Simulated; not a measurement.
## Forms of Si5Sn: one energy to predict

Level of theory: DFT PBE, scalar-relativistic, plane waves, PAW. Settings: cutoff 420 eV, Γ-centred meshes spaced at most about 0.3 Å⁻¹, and about 0.25 Å⁻¹ or finer for metals (2π included), Gaussian smearing. No spin polarisation.

These are static total energies at zero pressure. Rows are sorted by volume; energies count from the lowest form computed. Coordination counts Si atoms around Sn (those within 1.25 times the shortest such distance or 1.15 times the sum of covalent radii; a plus sign parts nearer from farther groups; the shortest distance is added where it is long for a bond). The table shows 5 of 8 forms computed.

| row | form | source | atoms | coordination | V (Å³/atom) | gap on mesh (eV) | ΔE (meV/atom) |
| --- | --- | --- | --- | --- | --- | --- | --- |
| 1 | Pmmm | invented | 6 | Sn 10 from 3.2 Å | 17.1 | 0 | ? |
| 2 | CaCu5 type, P6/mmm | invented | 6 | Sn 18 from 3.3 Å | 17.9 | 0 | 193 |
| 3 | P-3m1 | invented | 6 | Sn 6 | 18.4 | 0 | 0 |
| 4 | P-6m2 | invented | 6 | Sn 6+2 from 3.0 Å | 18.7 | 0 | 47 |
| 5 | P6/mmm | invented | 6 | Sn 2 | 26.7 | 0 | 483 |

The cell of row 1:

```
Si Sn
1.0
     3.30674    0.00000    0.00000
     0.00000    3.36478    0.00000
     0.00000    0.00000    9.19852
Si Sn
5 1
Cartesian
  0.0000 0.0000 7.0892
  1.6534 1.6824 5.9400
  0.0000 0.0000 4.5993
  1.6534 1.6824 3.2585
  0.0000 0.0000 2.1093
  1.6534 1.6824 0.0000
```

**Question.** How far above the lowest form does the open row lie?

**Answer.** 120 meV/atom, which puts it above row 4 and below row 2. Counting Si atoms around Sn, row 1 has Sn 10 from 3.2 Å and the lowest form (row 3) has Sn 6.

An observed structure of this formula, if there is one, may be missing.

Cells relaxed within their symmetry can be saddle points. Some candidate types were left out of the draw beforehand, so a known form may be missing.
